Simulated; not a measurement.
Li2FeAs2, a cell with a point defect

```
Fe Li As
1.0
     3.79741    0.00675    0.04602
     0.00675    3.85061   -0.05571
     0.07738   -0.09367    6.23812
Fe Li As
1 2 2
Direct
  0.00546 0.99513 0.00502
  0.50243 0.99666 0.75747
  0.99606 0.48756 0.24282
  0.49544 0.00564 0.25125
  0.99456 0.49733 0.75830
```

Method: PBE, spin-orbit coupling; PAW, plane waves to 420 eV, 5×5×3 (shifted by 0.5, 0.5, 0.5 steps) mesh, gaussian occupations (width 0.0246 eV), atoms fixed.

Magnetic state (reached from a saved solution, and it need not be the lowest): Fe1 along (1.00, 0.00, 0.01).

Question: Is it stable against the elements?

Answer: -0.12 eV an atom against the elements' usual phases (free molecules for gases, crystals otherwise, with no correction for O₂ or N₂), so it is bound against them; other compounds may still compete. Relaxing would lower it.

Question: What does the stress say?

Answer: The pressure is -1.6 GPa (compression positive), so with the atoms held at these fractions the cell would first shrink; the forces are large, so a full relaxation may end otherwise. The principal stresses -5.1, -0.2, 0.4 GPa differ, so its shape would change too.

Question: Give the Bader charges.

Answer: Bader charges in e: Li +0.84, Fe +0.09, As -0.89. In the mean Li gives up most and As takes most.

Question: Give the spin moments.

Answer: Fe1 2.55 μB of spin moment in Bader basins; net size 2.58 μB a cell.

Question: Which atom feels the largest force, and which way?

Answer: The largest is on As5: 1.13 eV/Å, components (0.17, -0.19, 1.10). It makes 61° with the line to a nearest neighbour, Fe1 at 2.42 Å.

Question: What happens at the Fermi level?

Answer: It is a metal, with about 3 states/eV a cell as the mean within 0.25 eV of the Fermi level, mostly Fe d (55 %) and As p (37 %).

Origin: a cell with a point defect, so it need not be a known compound. Caveats: the k mesh is coarse if the cell is a metal; the SCF threshold is loose for a stress.

Timing: the run behind this (5 atoms in its input) needed 78 s (wall time) on 2 threads (processor not recorded). The program was a development build.
